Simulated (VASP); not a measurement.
# MgO in VASP: further runs

The runs below take MgO through single point, with PBE+D3(BJ).

All numbers are computed with VASP 6.6.1; they aren't measurements. Logs are shortened: lines on timing, memory, paths and dates and some standing lists are left out, and cuts for length are marked.

## Step 1: The slab as given

The cell holds a slab with vacuum, 2 atoms: a = 3.294 Å, b = 3.294 Å, c = 28.000 Å, α = 90.00°, β = 90.00°, γ = 120.00°.

The cell was built by a generator and needn't be a form met in nature.

## Step 2: Single point, PBE+D3(BJ)

Input file INCAR:

```
SYSTEM = MgO
ALGO     = Normal         ! electronic algorithm
DIPOL    = 0.5 0.5 0.500
EDIFF    = 1E-7           ! SCF threshold, eV
ENCUT    = 520            ! plane-wave cutoff, eV
GGA      = PE             ! functional
IDIPOL   = 3            
ISIF     = 2              ! what is computed and relaxed
ISMEAR   = 0              ! smearing method
IVDW     = 12             ! dispersion correction
LASPH    = .True.         ! aspherical terms in the spheres
LCHARG   = .False.        ! write CHGCAR
LDIPOL   = .True.       
LREAL    = .False.        ! projectors in reciprocal space
LWAVE    = .False.        ! write WAVECAR
NBANDS   = 11             ! bands
NELM     = 80             ! most SCF steps
PREC     = Accurate       ! precision mode
SIGMA    = 0.02           ! smearing width, eV
```

Input file KPOINTS:

```
k-points
0
Gamma
  9 9 1
  0 0 0
```

Input file POSCAR:

```
MgO
1.0
    3.2942178346      0.0000000000      0.0000000000
   -1.6471089173      2.8528763303      0.0000000000
    0.0000000000      0.0000000000     28.0000000000
Mg O
1 1
Direct
    0.3333333333      0.6666666667      0.5000000000
    0.6666666667      0.3333333333      0.5000000000
```

Potentials or basis: VASP PAW PBE potentials, release 64 (Mg, O).

Command:

```sh
> cat potpaw_PBE.64/Mg/POTCAR potpaw_PBE.64/O/POTCAR > POTCAR
> mpirun -np 1 vasp_std > vasp.out
```

OUTCAR:

```text
SYSTEM = MgO
   EDIFF = 1E-7
   ENCUT = 520
   GGA = PE
   ISIF = 2
   ISMEAR = 0
   IVDW = 12
   LASPH = .True.
   LREAL = .False.
   NELM = 80
   PREC = Accurate
 IVDW          = 12

 ion  position               nearest neighbor table
   1  0.333  0.667  0.500-   2 1.90   2 1.90   2 1.90
   2  0.667  0.333  0.500-   1 1.90   1 1.90   1 1.90

  LATTYP: Found a hexagonal cell.
 ALAT       =     3.2942178346
 C/A-ratio  =     8.4997414882

  Lattice vectors:

 A1 = (   3.2942178346,   0.0000000000,   0.0000000000)
 A2 = (  -1.6471089173,   2.8528763303,   0.0000000000)
 A3 = (   0.0000000000,   0.0000000000,  28.0000000000)

Analysis of symmetry for initial positions (statically):
=====================================================================
 Subroutine PRICEL returns:
 Original cell was already a primitive cell.

 Routine SETGRP: Setting up the symmetry group for a
 hexagonal supercell.

 Subroutine GETGRP returns: Found 12 space group operations
 (whereof 12 operations were pure point group operations)
 out of a pool of 24 trial point group operations.

The static configuration has the point symmetry D_3h.

Analysis of symmetry for dynamics (positions and initial velocities):
=====================================================================
 Subroutine PRICEL returns:
 Original cell was already a primitive cell.

 Routine SETGRP: Setting up the symmetry group for a
 hexagonal supercell.

 Subroutine GETGRP returns: Found 12 space group operations
 (whereof 12 operations were pure point group operations)
 out of a pool of 24 trial point group operations.

The dynamic configuration has the point symmetry D_3h.

 Subroutine INISYM returns: Found 12 space group operations
 (whereof 12 operations are pure point group operations),
 and found     1 'primitive' translations

----------------------------------------------------------------------------------------

                                     Primitive cell

  volume of cell :     263.1439

  direct lattice vectors                    reciprocal lattice vectors
     3.294217835  0.000000000  0.000000000     0.303562196  0.175261716  0.000000000
    -1.647108917  2.852876330  0.000000000     0.000000000  0.350523431  0.000000000
     0.000000000  0.000000000 28.000000000     0.000000000  0.000000000  0.035714286

  length of vectors
     3.294217835  3.294217835 28.000000000     0.350523431  0.350523431  0.035714286

  position of ions in fractional coordinates (direct lattice)
     0.333333333  0.666666667  0.500000000
     0.666666667  0.333333333  0.500000000
[... 81 lines left out ...]
   IALGO  =     38    algorithm
   IMIX   =      4    mixing-type and parameters
     AMIX     =   0.40;   BMIX     =  1.00
     AMIX_MAG =   1.60;   BMIX_MAG =  1.00
  volume/ion in A,a.u.               =     131.57       887.89
  Fermi-wavevector in a.u.,A,eV,Ry     =   0.510945  0.965545  3.551995  0.261064
  Thomas-Fermi vector in A             =   1.524196
   LORBIT       =      0    0 simple, 1 ext, 2 COOP (PROOUT), +10 PAW based schemes
   GGA     = PE    functional components
   LHFCALC =     F    Hartree Fock is set to
   AEXX    =    0.0000 exact exchange contribution
   IVDW    =    12    specifies the selected vdW correction
   LEPSILON=     F    determine dielectric tensor
   LRPA    =     F    only Hartree local field effects (RPA)
 non-spin polarized calculation
 Gauss-broadening in eV      SIGMA  =   0.02
  energy-cutoff  :      520.00
  volume of cell :      263.14
 maximum number of plane-waves:      7134
 NGX is ok and might be reduce to    28
   NGX = 13   NGY = 13   NGZ =105

 dipolmoment           0.000000      0.000000      0.000000 electrons x Angstroem

 number of electron       7.9999996 magnetization

 dipolmoment           0.000000      0.000000     -0.000000 electrons x Angstroem

 Free energy of the ion-electron system (eV)
  ---------------------------------------------------
  ext. energy  EPLUGINS =         0.00000000
  ---------------------------------------------------
  free energy    TOTEN  =       -10.98160909 eV

  energy without entropy =      -10.98160909  energy(sigma->0) =      -10.98160909

 E-fermi :  -4.8112     XC(G=0):  -1.3427

 val. band max:       -4.9535519200   @ k =   0.3333   0.3333   0.0000
 cond. band min:      -1.5683334816   @ k =   0.0000   0.0000   0.0000
 fundamental gap:      3.3852184384
 Fermi energy:        -4.8112195498

 k-point     1 :       0.0000    0.0000    0.0000
  band No.  band energies     occupation
      1     -20.3015      2.00000
      2      -5.9106      2.00000
      3      -5.2803      2.00000
      4      -5.2803      2.00000
      5      -1.5683      0.00000
      6       0.0693      0.00000
      7       0.5950      0.00000
      8       0.9384      0.00000
      9       0.9758      0.00000
     10       1.8277      0.00000
     11       1.8579      0.00000
[... 141 lines left out ...]
 k-point    12 :       0.3333    0.3333    0.0000
  band No.  band energies     occupation
      1     -19.8382      2.00000
      2      -6.6351      2.00000
      3      -6.5440      2.00000
      4      -4.9536      2.00000
      5       3.7124      0.00000
      6       4.0704      0.00000
      7       4.2206      0.00000
      8       4.5085      0.00000
      9       5.4647      0.00000
     10       6.1295      0.00000
     11       6.6949      0.00000

------------------------ aborting loop because EDIFF is reached ----------------------------------------

 vacuum level on the upper side and lower side of the slab       (xc-potential included)        -0.014        -0.014

 Edisp (eV)   -0.16044

 E8    (eV) :    -0.0669

  FORCE on cell =-STRESS in cart. coord.  units (eV):
  Direction    XX          YY          ZZ          XY          YZ          ZX
  --------------------------------------------------------------------------------------
  -------------------------------------------------------------------------------------
  Total      -0.03309    -0.03309    -0.02198     0.00000     0.00000     0.00000
  in kB      -0.20145    -0.20145    -0.13382     0.00000     0.00000     0.00000
  external pressure =       -0.18 kB  Pullay stress =        0.00 kB

 VOLUME and BASIS-vectors are now :
 -----------------------------------------------------------------------------
  energy-cutoff  :      520.00
  volume of cell :      263.14
      direct lattice vectors                 reciprocal lattice vectors
     3.294217835  0.000000000  0.000000000     0.303562196  0.175261716  0.000000000
    -1.647108917  2.852876330  0.000000000     0.000000000  0.350523431  0.000000000
     0.000000000  0.000000000 28.000000000     0.000000000  0.000000000  0.035714286

 POSITION                                       TOTAL-FORCE (eV/Angst)
 -----------------------------------------------------------------------------------
     -0.00000      1.90192     14.00000         0.000000     -0.000000      0.000000
      1.64711      0.95096     14.00000        -0.000000      0.000000      0.000000
 -----------------------------------------------------------------------------------
    total drift:                               -0.000001      0.000001      0.000000

  FREE ENERGIE OF THE ION-ELECTRON SYSTEM (eV)
  ---------------------------------------------------
  free  energy   TOTEN  =       -11.1420486127 eV

  energy  without entropy=      -11.1420486127  energy(sigma->0) =      -11.14204861

 vacuum level on the upper side and lower side of the slab         0.574         0.574
```

stdout:

```text
POSCAR found type information on POSCAR MgO
 POSCAR found :  2 types and       2 ions
 scaLAPACK will be used
 LDA part: xc-table for (Slater+PW92), standard interpolation
 POSCAR, INCAR and KPOINTS ok, starting setup
 FFT: planning ... GRIDC
 FFT: planning ... GRID_SOFT
 FFT: planning ... GRID
 WAVECAR not read
 entering main loop
```

Run time: 78 s. Hardware: 1 thread of Intel Xeon Platinum 8259CL at 2.50GHz (Skylake/Cascade Lake), shared host; peak memory 0.42 GiB.

Results:

- Free energy: -11.1420 eV
- Band gap on the k mesh: 3.39 eV, indirect (least direct gap 3.71 eV)
- Dispersion energy per atom: -0.080 eV

## Step 3: Single point, PBE+D3(BJ)

Input file INCAR:

```
SYSTEM = MgO
  PREC = Accurate
  ENCUT = 520
  EDIFF = 1E-6
  ISMEAR = 0
  SIGMA = 0.02
  LREAL = .False.
  LASPH = .True.
  NELM = 100
  ALGO = Normal
  ISIF = 2
  LWAVE = .False.
  LCHARG = .True.
  LDIPOL = .True.
  IDIPOL = 3
  DIPOL = 0.5 0.5 0.500
  GGA = PE
  IVDW = 12
  LELF = .True.
  LVHAR = .True.
  LVACPOTAV = .True.
  NBANDS = 11
```

Input file KPOINTS:

```
Automatic mesh
0
Gamma
  9 9 1
  0 0 0
```

Input file POSCAR:

```
MgO
1.0
    3.2942178346      0.0000000000      0.0000000000
   -1.6471089173      2.8528763303      0.0000000000
    0.0000000000      0.0000000000     28.0000000000
Mg O
1 1
Direct
    0.3333333333      0.6666666667      0.4999997240
    0.6666666667      0.3333333333      0.5000002760
```

Potentials or basis: VASP PAW PBE potentials, release 64 (Mg, O).

Command:

```sh
> cat potpaw_PBE.64/Mg/POTCAR potpaw_PBE.64/O/POTCAR > POTCAR
> mpirun -np 1 vasp_std > vasp.out
```

Run time: 91 s. Hardware: 1 thread of Intel Xeon Platinum 8259CL at 2.50GHz (Skylake/Cascade Lake), shared host; peak memory 0.42 GiB.

Results (log left out):

```yaml
Free_energy: -11.1420 eV
Band_gap_on_the_k_mesh: 3.39 eV, indirect (least direct gap 3.71 eV)
Dispersion_energy_per_atom: -0.080 eV
Ionisation_potential_of_the_upper_face: 5.54 eV
```

Levels at points of the mesh, in eV from the valence-band top:
| k point | band 2 | band 3 | band 4 | band 5 | band 6 | band 7 |
| --- | --- | --- | --- | --- | --- | --- |
| (0.00, 0.00, 0.00) | -0.96 | -0.33 | -0.33 | 3.39 | 5.02 | 5.53 |

A hybrid or GW would open this gap; PBE tends to underestimate it.
